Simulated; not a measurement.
## Competing defect configurations in β-Ga2O3, charge −1

Calculated with an electronic-structure code (density functional theory, PAW, plane waves); no spin–orbit coupling unless a column names it. Supercell Ga48O71N, charge −1, a = 12.277 Å, b = 9.142 Å, c = 11.621 Å, α = 90.00°, β = 103.72°, γ = 90.00°, the single k point (¼, ¼, ¼) without its symmetry partners. All starts hold the same atoms, so total energies compare directly. Each was relaxed with PBEsol in a fixed cell.

Starts (places in fractions of the cell):
- start 1: N started on an O site at (0.335, 0.500, 0.445)
- start 2: N started on an O site at (0.496, 0.333, 0.628)

Question: Which start is likely to end lowest, and by about how much?

Answer: PBEsol: start 2, by 0.07 eV over the next.

```tsv
start	PBEsol energy above the lowest (eV)	moment (μB; PBEsol)	nearest atoms at the end (Å)
start 1	0.07	0 (no spin)	Ga 1.83, Ga 1.90, Ga 1.90, O 2.69
start 2	0.00	0 (no spin)	Ga 1.81, Ga 1.81, Ga 1.85, O 2.87
```

By PBEsol the Boltzmann weight of the second against the lowest is about 0.4 at 1000 K, before site counts and vibrations.

Nearest atoms count from the first placed atom, else from the first vacant site. Each end is a point of small forces, not tested as a minimum, and a lower structure may exist that no start reached.

Cost: of two timed runs behind this (PBEsol relaxation; inputs of 120 atoms), the shorter took 5.8 s of wall time and the longer 12 s, on one NVIDIA GB200 or GB300 GPU, with 8 threads of Arm Neoverse V2. The hosts were shared, and the program was a development build.
